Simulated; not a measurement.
**GdSe in the rocksalt structure**

Level of theory: DFT, PBE with spin–orbit coupling, two-component spinors; plane waves to 420 eV with PAW datasets, Γ-centred 10×10×10 mesh, 0.05 eV Gaussian smearing. The datasets are the program's generated set soft_2.

```xyz
2
Lattice="0.0000 2.9276 2.9276 2.9276 0.0000 2.9276 2.9276 2.9276 0.0000" Properties=species:S:1:pos:R:3 pbc="T T T"
Gd    2.9276    2.9276    2.9276
Se    0.0000    0.0000    0.0000
```

The start was a prototype's sites filled with these elements; the Crystallography Open Database holds the compound in this structure.

Magnetic state: ferromagnetic, site spin moments Gd 6.42 μB, along [001] (Cartesian), which lowers the symmetry.

The run above is the reference. The same cell was run again with other input settings; several of them aren't fit for production, so the rows show the settings' effect and aren't properties of the material.

```tsv
keys changed	outcome	ΔE (meV/atom)	P (GPa)	gap on the mesh (eV)	cell moment (μB)	largest force component (eV/Å)	SCF iterations	rough core-seconds	new warnings
none (reference)	converged	0.0	0.0	metal	6.69	0.000	–	–	–
basis.ecutwfc: 420 → "36.7 Ry"	converged	-0.7	0.0	metal	6.69	0.000	20	250	–
hamiltonian.xc: "pbe" → "revpbe"	converged	–	1.6	metal	6.69	0.000	20	210	–
scf.convergence.dr2_threshold: 1e-11	converged	0.0	0.0	metal	6.69	0.000	26	250	–
```

ΔE is the energy with the smearing extrapolated to zero. It is left out where the change alters the Hamiltonian or the spin treatment. The varied runs start from atomic densities (corrected by the program's trained start where that serves), with the default search for lower states unless a row changes it, while the reference went on from a saved state, so a magnet may end in another state whatever the setting.

Q: What happens with these changes: scf.occupations.width: 0.05 → 0.2; hamiltonian.hubbard: {"sites": [{"species": "Gd", "l": "f", "u_eff": 8.0}], "double_counting": "fll"}?

A: outcome converged, P (GPa) -0.2, gap on the mesh (eV) metal, cell moment (μB) 7.22, largest force component (eV/Å) 0.000, SCF iterations 23, rough core-seconds 300, new warnings filled band counts differ across k points.

1 further run (cut off, refused for memory, with changed atoms or starts, or in doubt) is left out.

Of the reference: Without a U the 4f levels of Gd lie too near the Fermi level, so their share of the states there, and what hangs on it, is overstated. Site moments are of spin, integrated over Gaussian weights of 0.5 Å, which gives about a tenth less on f atoms than spheres do. Only parallel moments were tried, so the real magnetic order may be another. The relaxed cell is 4 % larger in volume than the cell of this structure in the Crystallography Open Database (24.02 Å³/atom, 1963).

Hardware used for the timed runs behind this: 4 threads of Arm Neoverse V1. The hosts were shared with other jobs. The program was a development build.
